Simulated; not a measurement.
## Si(111) with Cl on 75 % of the top atoms and H on the rest: bands and core levels

What would XPS and angle-resolved spectra of Si(111) with Cl on 75 % of the top atoms and H on the rest look like?

Method: DFT, PBE, plane-wave PAW, scalar-relativistic; PAW set soft_1, in the first sound run; inputs show where later runs differ.

## (1) The starting structure

The cell holds 32 atoms: 3 Cl, 5 H and 24 Si. Its edges and angles: a = 7.679 Å, b = 7.679 Å, c = 24.594 Å, α = 90.0°, β = 90.0°, γ = 60.0°. It derives from Si. How the cell was made: terminated face; group: Cl; share of top atoms: 0.75; rest: H; oxygen in back bonds: 0; lower face: H. Regions: ad, 4 atoms (3 Cl and 1 H); L1, 4 atoms (4 Si); L2, 4 atoms (4 Si); L3, 4 atoms (4 Si); mid, 4 atoms (4 Si); rest, 12 atoms (8 Si and 4 H). Vacuum lies along c.

## (2) Relaxing the atoms

Levels and vacuum steps follow bond lengths, so the atoms are relaxed first. 12 atoms are held to stand for the bulk. A dipole correction cancels the field between unlike faces.

input.yaml

```yaml
crystal:
  lattice:
    - [7.6791796437, 0.0, 0.0]
    - [3.8395898218, 6.6503646517, 0.0]
    - [0.0, 0.0, 24.5937769138]
  atoms:
    - { symbol: Cl, position: [0.0, 0.0, 0.715375153] }
    - { symbol: Cl, position: [0.5, 0.0, 0.715375153] }
    - { symbol: Cl, position: [0.0, 0.5, 0.715375153] }
    - { symbol: H, position: [0.5, 0.5, 0.686506061] }
    - { symbol: Si, position: [0.0, 0.0, 0.630800912] }
    - { symbol: Si, position: [0.5, 0.0, 0.630800912] }
    - { symbol: Si, position: [0.0, 0.5, 0.630800912] }
    - { symbol: Si, position: [0.5, 0.5, 0.630800912] }
    - { symbol: Si, position: [0.833333333, 0.333333333, 0.598932973] }
    - { symbol: Si, position: [0.333333333, 0.333333333, 0.598932973] }
    - { symbol: Si, position: [0.833333333, 0.833333333, 0.598932973] }
    - { symbol: Si, position: [0.333333333, 0.833333333, 0.598932973] }
    - { symbol: Si, position: [0.833333333, 0.333333333, 0.503329155] }
    - { symbol: Si, position: [0.333333333, 0.333333333, 0.503329155] }
    - { symbol: Si, position: [0.833333333, 0.833333333, 0.503329155] }
    - { symbol: Si, position: [0.333333333, 0.833333333, 0.503329155] }
    - { symbol: Si, position: [0.166666667, 0.166666667, 0.471461216] }
    - { symbol: Si, position: [0.666666667, 0.166666667, 0.471461216] }
    - { symbol: Si, position: [0.166666667, 0.666666667, 0.471461216] }
    - { symbol: Si, position: [0.666666667, 0.666666667, 0.471461216] }
    - { symbol: Si, position: [0.166666667, 0.166666667, 0.375857398] }
    - { symbol: Si, position: [0.666666667, 0.166666667, 0.375857398] }
    - { symbol: Si, position: [0.166666667, 0.666666667, 0.375857398] }
    - { symbol: Si, position: [0.666666667, 0.666666667, 0.375857398] }
    - { symbol: Si, position: [0.0, 0.0, 0.343989458] }
    - { symbol: Si, position: [0.5, 0.0, 0.343989458] }
    - { symbol: Si, position: [0.0, 0.5, 0.343989458] }
    - { symbol: Si, position: [0.5, 0.5, 0.343989458] }
    - { symbol: H, position: [0.0, 0.0, 0.284624847] }
    - { symbol: H, position: [0.5, 0.0, 0.284624847] }
    - { symbol: H, position: [0.0, 0.5, 0.284624847] }
    - { symbol: H, position: [0.5, 0.5, 0.284624847] }
kpoints:
  mp_grid: { grid: [3, 3, 1] }
scf:
  occupations: { method: fermi_dirac, width: 0.02 }
  n_extra_bands: 23
hamiltonian:
  xc: pbe
  pseudopotentials: { kind: paw, paw: { folder: soft_1 } }
output:
  forces: true
  write_potential: true
  volumetric_format: []
efield:
  axis: 3
  dipole_correction: true
relax:
  f_tol: 0.03
  max_steps: 70
  constraints: [{ sites: [20, 21, 22, 23, 24, 25, 26, 27, 28, 29, 30, 31] }]
```

On the command line:

```bash
dft run input.yaml --threads 4 --pin off --max-ram 11264MiB --backend cpu --events-out ev --progress --plain --runs-dir out
```

Numbers of over 12 decimals in the logs are rounded to 6 here.

What it wrote:

```text
scf.n_extra_bands = 23 over 61 filled bands (N_el = 122.0): the run solves 84 bands
Engine: dft, x86_64-unknown-linux-gnu
Pseudopotentials: kind: paw
Pseudopotential: Cl, paw, valence charge 7, recommended cutoff 420 eV (normal), soft_1/Cl.paw
Pseudopotential: H, paw, valence charge 1, recommended cutoff 420 eV (normal), soft_1/H.paw
Pseudopotential: Si, paw, valence charge 4, recommended cutoff 420 eV (normal), soft_1/Si.paw
Functional definition: PBE
  parameter kappa = 0.804
  parameter beta = 0.066725
  exchange = pbe_x(kappa = kappa, mu = beta*pi^2/3)
  correlation = pbe_c(beta = beta)
Crystal: 32 atoms, lattice volume = 1255.988 Å³
Basis set: ecut = 420 eV, 24521 PW (Γ), exchange–correlation on 108×108×360 points (8 copies of the dense FFT grid, shifted against one another)
Bands: 84, of which v1, the nominal top of the filled ones, is band 61 counted from 1 (60 counted from 0)
Symmetry: 6 space group operations
Space group: P3m1 (ITA 156), of the structure as read, at distance tolerance 1.1e-4 Å
k-points: 3 of 9 (time reversal used)
Non-local potential: Cl, projectors of the file, l = 0: 2, l = 1: 2, l = 2: 1
Non-local potential: H, projectors of the file, l = 0: 2, l = 1: 1
Non-local potential: Si, projectors of the file, l = 0: 2, l = 1: 2, l = 2: 1
PAW form: soft (Blöchl's): semilocal exchange-correlation on the pseudo side does not see the compensation charge
PAW one-centre angular grid: Cl, 110 points (default); XC on 64 Gauss nodes
PAW one-centre angular grid: H, 110 points (default); XC on 64 Gauss nodes
PAW one-centre angular grid: Si, 110 points (default); XC on 64 Gauss nodes
Initial density: superposition of atomic densities (neutral atoms: chi_scale 0, normalization atom)
Initial wavefunctions: pseudopotential atomic-orbital guess
Functional: x = pbe(κ = 0.804, μ = 0.219515), c = pbe(β = 0.066725)
SCF iter   1: F=—  HF=-18584.831348 eV  |F-HF|=—  |Δ(HF+E_count)|=         —  Δρ=3.68e-2  dr2=1.52e1  ethr=3.10e-3  p=0.000 e·Å  D=5.94e-7 V/Å  ΔV_dip=-0.00 eV  dr2_dipole=4.00e-4  V_vac-E_F(+/−)=6.27/6.27 eV  ⟨swp⟩=10.0  Hψ=1600  notcnv=0  defer=6
efield: sawtooth ramp at fractional position 0.9500 (placed from the atoms, in the widest stretch of the axis that holds none; the zero of the levels goes with the place), width 0.1000; the density the first Hamiltonian is built on has a dipole p = 0.000 e·Å; the dipole correction subtracts the counter field D = 5.94e-7 V/Å, which shifts the + side's vacuum level by -0.00 eV against the − side's; the planar-averaged density in the ramp window peaks in size at 1.4e-6 e/Å³
preconditioner: auto → Resta (q_TF=auto, 1.850 Å⁻¹)  ε∞=2.9  [insulator: Δε(μ)=1.334 eV  Ē_g=8.409 eV  σ=0.020 eV  W_gap=1.00  n_scr=134 (ndim 8)  ℏωp=11.6 eV  f_vac=0.462  D(μ)=0.00/eV (n_scr^D=0)  ε∞_Penn≈2.9  vacuum switching on, ρ_ref=5.1e-3 e/Å³]
SCF iter   2: F=—  HF=-18581.623371 eV  |F-HF|=—  |Δ(HF+E_count)|=    3.21e0  Δρ=1.85e-2  dr2=4.08e0  ethr=3.10e-3  p=-0.010 e·Å  D=-1.44e-3 V/Å  ΔV_dip=0.04 eV  dr2_dipole=2.47e-2  V_vac-E_F(+/−)=5.69/5.65 eV  ⟨swp⟩=2.7  Hψ=444  notcnv=0  defer=47
SCF iter   3: F=—  HF=-18580.676673 eV  |F-HF|=—  |Δ(HF+E_count)|=   9.47e-1  Δρ=2.14e-3  dr2=3.85e-1  ethr=3.10e-3  p=-0.374 e·Å  D=-5.39e-2 V/Å  ΔV_dip=1.33 eV  dr2_dipole=1.14e-1  V_vac-E_F(+/−)=5.25/3.93 eV  ⟨swp⟩=3.3  Hψ=478  notcnv=0  defer=48
SCF iter   4: F=—  HF=-18580.642968 eV  |F-HF|=—  |Δ(HF+E_count)|=   3.37e-2  Δρ=1.21e-3  dr2=6.21e-2  ethr=3.16e-4  p=-0.184 e·Å  D=-2.66e-2 V/Å  ΔV_dip=0.65 eV  dr2_dipole=3.37e-2  V_vac-E_F(+/−)=5.04/4.38 eV  ⟨swp⟩=4.3  Hψ=350  notcnv=0  defer=48
SCF iter   5: F=—  HF=-18580.646035 eV  |F-HF|=—  |Δ(HF+E_count)|=   3.07e-3  Δρ=5.74e-4  dr2=1.39e-2  ethr=5.09e-5  p=-0.278 e·Å  D=-4.00e-2 V/Å  ΔV_dip=0.98 eV  dr2_dipole=5.12e-4  V_vac-E_F(+/−)=5.19/4.21 eV  ⟨swp⟩=5.3  Hψ=437  notcnv=0  defer=38
SCF iter   6: F=—  HF=-18580.646830 eV  |F-HF|=—  |Δ(HF+E_count)|=   7.95e-4  Δρ=2.02e-4  dr2=8.45e-4  ethr=1.14e-5  p=-0.275 e·Å  D=-3.96e-2 V/Å  ΔV_dip=0.97 eV  dr2_dipole=3.14e-5  V_vac-E_F(+/−)=5.13/4.15 eV  ⟨swp⟩=3.0  Hψ=368  notcnv=0  defer=38
SCF iter   7: F=—  HF=-18580.647401 eV  |F-HF|=—  |Δ(HF+E_count)|=   5.71e-4  Δρ=6.58e-5  dr2=1.17e-4  ethr=6.93e-7  p=-0.281 e·Å  D=-4.05e-2 V/Å  ΔV_dip=1.00 eV  dr2_dipole=9.19e-7  V_vac-E_F(+/−)=5.13/4.13 eV  ⟨swp⟩=2.0  Hψ=375  notcnv=0  defer=38
SCF iter   8: F=-18580.647471 eV  HF=-18580.647468 eV  |F-HF|=2.98e-6  |Δ(HF+E_count)|=   6.70e-5  Δρ=1.67e-5  dr2=4.31e-6  ethr=1.84e-8  p=-0.282 e·Å  D=-4.06e-2 V/Å  ΔV_dip=1.00 eV  dr2_dipole=1.16e-9  V_vac-E_F(+/−)=5.12/4.13 eV  ⟨swp⟩=12.0  Hψ=2401  notcnv=0
SCF 1 converged in 8 iterations: F = -18580.647471 eV  dr2 = 4.31e-6
  greatest PAW one-centre occupation: 0.906 electrons in one spin orbital (limit 2), on the Cl atom at site 2 (counted from 0), in its partial waves of l = 0
relax step   1: F+E_penalty+E_count = -18580.64747074 eV  Δ(F+E_penalty+E_count) = +0.000e0 eV  max|allowed force component| = 2.814e0 eV/Å  Δτ_max = 0.0000 Å  (8 SCF iters, dr2 threshold 2.25e-5 eV, accepted)
Initial density: handed on by an earlier stage of this run
Initial wavefunctions: those handed on with the density
iter 1 solved again at ethr=7.87e-5 eV; its pass at ethr=3.10e-3 eV (dr2=9.60e-2 eV) is discarded
SCF iter   1: F=—  HF=-18580.816345 eV  |F-HF|=—  |Δ(HF+E_count)|=         —  Δρ=3.35e-3  dr2=9.77e-2  ethr=7.87e-5  p=-0.282 e·Å  D=-4.06e-2 V/Å  ΔV_dip=1.00 eV  dr2_dipole=9.81e-4  V_vac-E_F(+/−)=5.10/4.10 eV  ⟨swp⟩=2.0  Hψ=911  notcnv=0  defer=38
efield: sawtooth ramp at fractional position 0.9500 (handed on by an earlier solve), width 0.1000; the density the first Hamiltonian is built on has a dipole p = -0.282 e·Å; the dipole correction subtracts the counter field D = -4.06e-2 V/Å, which shifts the + side's vacuum level by +1.00 eV against the − side's; the planar-averaged density in the ramp window peaks in size at 1.9e-6 e/Å³
preconditioner: auto → Resta (q_TF=auto, 1.850 Å⁻¹)  ε∞=3.0  [insulator: Δε(μ)=1.059 eV  Ē_g=8.242 eV  σ=0.020 eV  W_gap=1.00  n_scr=134 (ndim 8)  ℏωp=11.6 eV  f_vac=0.480  D(μ)=0.00/eV (n_scr^D=0)  ε∞_Penn≈3.0  vacuum switching on, ρ_ref=4.9e-3 e/Å³]
SCF iter   2: F=—  HF=-18580.799289 eV  |F-HF|=—  |Δ(HF+E_count)|=   1.71e-2  Δρ=1.60e-3  dr2=2.06e-2  ethr=7.87e-5  p=-0.302 e·Å  D=-4.35e-2 V/Å  ΔV_dip=1.07 eV  dr2_dipole=5.63e-4  V_vac-E_F(+/−)=5.15/4.08 eV  ⟨swp⟩=2.7  Hψ=382  notcnv=0  defer=38
[...]
SCF iter   3: F=—  HF=-18580.824229 eV  |F-HF|=—  |Δ(HF+E_count)|=   5.46e-4  Δρ=3.04e-5  dr2=2.46e-5  ethr=4.93e-8  p=-0.292 e·Å  D=-4.20e-2 V/Å  ΔV_dip=1.03 eV  dr2_dipole=9.65e-6  V_vac-E_F(+/−)=5.13/4.10 eV  ⟨swp⟩=2.3  Hψ=344  notcnv=0  defer=38
SCF iter   4: F=—  HF=-18580.824227 eV  |F-HF|=—  |Δ(HF+E_count)|=   2.72e-6  Δρ=6.42e-6  dr2=1.13e-6  ethr=2.02e-8  p=-0.290 e·Å  D=-4.18e-2 V/Å  ΔV_dip=1.03 eV  dr2_dipole=1.67e-7  V_vac-E_F(+/−)=5.13/4.10 eV  ⟨swp⟩=2.0  Hψ=287  notcnv=0  defer=38
SCF iter   5: F=—  HF=-18580.824227 eV  |F-HF|=—  |Δ(HF+E_count)|=   2.95e-8  Δρ=2.17e-6  dr2=1.18e-7  ethr=9.25e-10  p=-0.290 e·Å  D=-4.18e-2 V/Å  ΔV_dip=1.03 eV  dr2_dipole=2.92e-10  V_vac-E_F(+/−)=5.13/4.10 eV  ⟨swp⟩=2.0  Hψ=324  notcnv=0  defer=38
SCF iter   6: F=-18580.824227 eV  HF=-18580.824227 eV  |F-HF|=1.71e-9  |Δ(HF+E_count)|=   3.89e-8  Δρ=8.64e-7  dr2=1.96e-8  ethr=8.20e-11  p=-0.290 e·Å  D=-4.18e-2 V/Å  ΔV_dip=1.03 eV  dr2_dipole=2.70e-10  V_vac-E_F(+/−)=5.13/4.10 eV  ⟨swp⟩=10.7  Hψ=1831  notcnv=0
SCF 4 converged in 6 iterations: F = -18580.824227 eV  dr2 = 1.96e-8
relax step   4: F+E_penalty+E_count = -18580.82422683 eV  Δ(F+E_penalty+E_count) = -4.743e-4 eV  max|allowed force component| = 6.585e-3 eV/Å  Δτ_max = 0.0062 Å  (6 SCF iters, accepted)
NSCF: frozen V_eff on 3 k-points
the band table was solved once a step of the walk had ended and its energy, with any forces and stress, was formed, with the checks that follow a solve (1809 applications of the Hamiltonian). They found nothing against the state; the energy, forces and stress were not computed again (output.eigenvalues in the input reference)
WARN: The output density's exchange-correlation potential varies sharply where the density is thin. Do not read a vacuum level from v_tot or v_xc, or from such a field of the output density. On a cell that repeats whose density bears no net charge and no dipole along the vacuum's axis use v_es (v_loc + v_h of the components); under efield.dipole_correction with no amplitude use v_es + v_field, which holds any externa [...]
SCF converged after 6 iterations
Free energy (F): -18580.824227 eV
Harris-Foulkes:  -18580.824227 eV  (|F-HF|=1.71e-9)
Internal energy: -18580.824227 eV  (E = F + TS)
E sigma→0 (E₀):  -18580.824227 eV
Fermi energy:    0.266247 eV
Dipole field:    D = -0.041851 V/Å  (p = -0.290486 e·Å, saw-weighted, corrected)
Work function:   Φ+ = 5.1266 eV   Φ− = 4.0973 eV
Levels:          The Fermi level and band energies are counted from a zero that moves with the ramp; work functions are not
--- Per-component energies (eV) ---
  E_band       = -679.687701
  E_kinetic    = 1500.455286
  E_local      = -31517.835929  (includes V_loc(G=0)·N_el)
  E_nonlocal   = 643.497743
  E_hartree    = 15145.453148
  E_xc         = -1718.570474
  E_vxc        = -1548.039036  (∫ρ·V_xc dr)
  E_paw        = -14258.885868  (= ΣΔE_a)
  E_vpaw       = -51.486855  (= ΣTr[D̂ρ^β])
  E_aug_tail   = -0.003746  (compensation charges beyond the density's cutoff)
  E_efield     = 0.006078  (sawtooth field / dipole correction)
  E_vefield    = 2.828815  (∫n·V_field dr)
  E_ewald      = 11625.059534
  E_smearing   = -0.000000  (= −TS)
  E_closure    = 0.000000  (closes the sum)
  Σ components = -18580.824227   (vs F -18580.824227, Δ=0.00e0)
--- Forces (eV/Å), atoms counted from 1 ---
  atom   1  Cl    -0.00150245    -0.00086744    -0.00062252
  atom   2  Cl     0.00150245    -0.00086744    -0.00062252
  atom   3  Cl    -0.00000000     0.00173487    -0.00062252
  atom   4  H     -0.00000000     0.00000000     0.00042243
  atom   5  Si    -0.00034419    -0.00019872     0.00658462
  atom   6  Si     0.00034419    -0.00019872     0.00658462
  atom   7  Si    -0.00000000     0.00039744     0.00658462
  atom   8  Si    -0.00000000     0.00000000    -0.00435287
  atom   9  Si     0.00049196    -0.00028404    -0.00337135
  atom  10  Si    -0.00049196    -0.00028404    -0.00337135
  atom  11  Si     0.00000000     0.00000000    -0.00131978
  atom  12  Si    -0.00000000     0.00056807    -0.00337135
  atom  13  Si     0.00128401    -0.00074132     0.00125597
  atom  14  Si    -0.00128401    -0.00074132     0.00125597
  atom  15  Si    -0.00000000     0.00000000     0.00024809
  atom  16  Si    -0.00000000     0.00148264     0.00125597
  atom  17  Si     0.00000000    -0.00000000    -0.00521230
  atom  18  Si    -0.00000000     0.00088846     0.00026526
  atom  19  Si     0.00076943    -0.00044423     0.00026526
  atom  20  Si    -0.00076943    -0.00044423     0.00026526
  atom  21  Si    -0.00000000     0.00000000    -0.06012484
  atom  22  Si    -0.00000000     0.00261859    -0.08277197
  atom  23  Si     0.00226777    -0.00130930    -0.08277197
  atom  24  Si    -0.00226777    -0.00130930    -0.08277197
  atom  25  Si    -0.00155910    -0.00090015     0.85016532
  atom  26  Si     0.00155910    -0.00090015     0.85016532
  atom  27  Si    -0.00000000     0.00180029     0.85016532
  atom  28  Si     0.00000000     0.00000000     0.84473944
  atom  29  H      0.00024662     0.00014239    -0.77212972
  atom  30  H     -0.00024662     0.00014239    -0.77212972
  atom  31  H      0.00000000    -0.00028478    -0.77212972
  atom  32  H     -0.00000000     0.00000000    -0.77250140
  max |Σ_I F_I| component: 2.56e-5 eV/Å
--- Band table (eV) ---
  k-point 0: bands = [... 57 lower, -0.6887, -0.6887, -0.2651, -0.2651, 0.8022, 0.8022, 0.8155, 1.3294, ... 19 higher]
  k-point 1: bands = [... 57 lower, -1.5507, -1.2655, -1.1403, -0.6459, 0.9479, 1.5462, 1.6265, 1.6713, ... 19 higher]
  k-point 2: bands = [... 57 lower, -1.8748, -1.5700, -1.4945, -1.3974, 1.8254, 2.0537, 2.1310, 2.3502, ... 19 higher]
--- Relaxed structure (4 steps of the walk, 4 accepted, 0 SCFs on fresh bases) ---
  F+E_penalty+E_count = -18580.82422683 eV   max|allowed force component| = 6.585e-3 eV/Å
  atoms:
    - { symbol: Cl, position: [-5.4736181399867606e-5, -5.473618139986806e-5, 0.716424] }
    - { symbol: Cl, position: [0.500109, -5.473618139986799e-5, 0.716424] }
    - { symbol: Cl, position: [-5.4736181399922534e-5, 0.500109, 0.716424] }
    - { symbol: H, position: [0.500000, 0.500000, 0.694180] }
    - { symbol: Si, position: [0.000223762, 0.000223762, 0.631766] }
    - { symbol: Si, position: [0.499552, 0.000223762, 0.631766] }
    - { symbol: Si, position: [0.000223762, 0.499552, 0.631766] }
    - { symbol: Si, position: [0.500000, 0.500000, 0.633307] }
    - { symbol: Si, position: [0.831646, 0.334177, 0.600596] }
    - { symbol: Si, position: [0.334177, 0.334177, 0.600596] }
    - { symbol: Si, position: [0.833333, 0.833333, 0.600350] }
    - { symbol: Si, position: [0.334177, 0.831646, 0.600596] }
    - { symbol: Si, position: [0.833423, 0.333289, 0.504389] }
    - { symbol: Si, position: [0.333289, 0.333289, 0.504389] }
    - { symbol: Si, position: [0.833333, 0.833333, 0.504115] }
    - { symbol: Si, position: [0.333289, 0.833423, 0.504389] }
    - { symbol: Si, position: [0.166667, 0.166667, 0.471907] }
    - { symbol: Si, position: [0.666566, 0.166868, 0.471810] }
    - { symbol: Si, position: [0.166868, 0.666566, 0.471810] }
    - { symbol: Si, position: [0.666566, 0.666566, 0.471810] }
    - { symbol: Si, position: [0.166667, 0.166667, 0.375857] }
    - { symbol: Si, position: [0.666667, 0.166667, 0.375857] }
    - { symbol: Si, position: [0.166667, 0.666667, 0.375857] }
    - { symbol: Si, position: [0.666667, 0.666667, 0.375857] }
    - { symbol: Si, position: [0.0, 0.0, 0.343989] }
    - { symbol: Si, position: [0.500000, 0, 0.343989] }
    - { symbol: Si, position: [-2.7755575615628914e-17, 0.500000, 0.343989] }
    - { symbol: Si, position: [0.500000, 0.500000, 0.343989] }
    - { symbol: H, position: [0.0, 0.0, 0.284625] }
    - { symbol: H, position: [0.500000, 0, 0.284625] }
    - { symbol: H, position: [-2.7755575615628914e-17, 0.500000, 0.284625] }
    - { symbol: H, position: [0.500000, 0.500000, 0.284625] }
```

Wall time 46 s (4 threads of Intel Xeon at 2.70GHz, shared host); peak memory 1.8 GiB.

Relaxation path:

| step | energy less that of the first step (eV) | largest force component (eV/Å) |
| --- | --- | --- |
| 1 | 0.0000 | 2.8142 |
| 2 | -0.1484 | 1.0700 |
| 3 | -0.1763 | 0.1054 |
| 4 | -0.1768 | 0.0066 |

Forces are held to the 6 operations that the run works with; a distortion that breaks them can't arise in this run.

The atoms that moved most (Å):

| atom | dx | dy | dz | length |
| --- | --- | --- | --- | --- |
| H4 | 0.000 | 0.000 | 0.189 | 0.189 |
| Si8 | 0.000 | 0.000 | 0.062 | 0.062 |
| Si10 | 0.010 | 0.006 | 0.041 | 0.042 |
| Si9 | -0.010 | 0.006 | 0.041 | 0.042 |
| Si12 | 0.000 | -0.011 | 0.041 | 0.042 |
| Si11 | 0.000 | 0.000 | 0.035 | 0.035 |
| Si16 | 0.000 | 0.001 | 0.026 | 0.026 |
| Si13 | 0.001 | 0.000 | 0.026 | 0.026 |

Final coordinates:

```cif
data_structure
_symmetry_space_group_name_H-M 'P 1'
_symmetry_Int_Tables_number 1
_cell_length_a 7.6792
_cell_length_b 7.6792
_cell_length_c 24.5938
_cell_angle_alpha 90.000
_cell_angle_beta 90.000
_cell_angle_gamma 60.000
_cell_volume 1255.99
loop_
_atom_site_label
_atom_site_type_symbol
_atom_site_fract_x
_atom_site_fract_y
_atom_site_fract_z
_atom_site_occupancy
Cl1 Cl 0.99995 0.99995 0.71642 1
Cl2 Cl 0.50011 0.99995 0.71642 1
Cl3 Cl 0.99995 0.50011 0.71642 1
H4 H 0.50000 0.50000 0.69418 1
Si5 Si 0.00022 0.00022 0.63177 1
Si6 Si 0.49955 0.00022 0.63177 1
Si7 Si 0.00022 0.49955 0.63177 1
Si8 Si 0.50000 0.50000 0.63331 1
Si9 Si 0.83165 0.33418 0.60060 1
Si10 Si 0.33418 0.33418 0.60060 1
Si11 Si 0.83333 0.83333 0.60035 1
Si12 Si 0.33418 0.83165 0.60060 1
Si13 Si 0.83342 0.33329 0.50439 1
Si14 Si 0.33329 0.33329 0.50439 1
Si15 Si 0.83333 0.83333 0.50411 1
Si16 Si 0.33329 0.83342 0.50439 1
Si17 Si 0.16667 0.16667 0.47191 1
Si18 Si 0.66657 0.16687 0.47181 1
Si19 Si 0.16687 0.66657 0.47181 1
Si20 Si 0.66657 0.66657 0.47181 1
Si21 Si 0.16667 0.16667 0.37586 1
Si22 Si 0.66667 0.16667 0.37586 1
Si23 Si 0.16667 0.66667 0.37586 1
Si24 Si 0.66667 0.66667 0.37586 1
Si25 Si 0.00000 0.00000 0.34399 1
Si26 Si 0.50000 0.00000 0.34399 1
Si27 Si 0.00000 0.50000 0.34399 1
Si28 Si 0.50000 0.50000 0.34399 1
H29 H 0.00000 0.00000 0.28462 1
H30 H 0.50000 0.00000 0.28462 1
H31 H 0.00000 0.50000 0.28462 1
H32 H 0.50000 0.50000 0.28462 1
```

Numbers from this step:

```yaml
free_energy: -18580.8242 eV
fermi_energy: 0.2662 eV
symmetry_operations: 6
gap_on_the_k_mesh: 1.067 eV
ionisation_potential_upper_face: 5.658 eV
upper_vacuum_level_less_the_lowest_empty_level_kohn_sham_affinity: 4.591 eV
ionisation_potential_lower_face: 4.629 eV
```

The relaxation ends 5.5 meV an atom lower, with a largest force component of 0.0066 eV/Å on the free atoms.

(Continued in part 2 of 4.)

[Logs are printed without paths, hosts, clocks, repeated set-up lines and the standing remarks that a program may print on its own settings, such as how far it seeks lower states.]

[Hosts, paths, dates, database ids (printed as entryN), source tags and the programs' standing remarks are cut or masked in the printed files.]

[Maps of the electrostatic potential energy from the program leave out the sawtooth potential of an applied field or a dipole correction, so their vacuum need not be flat; work functions include it.]
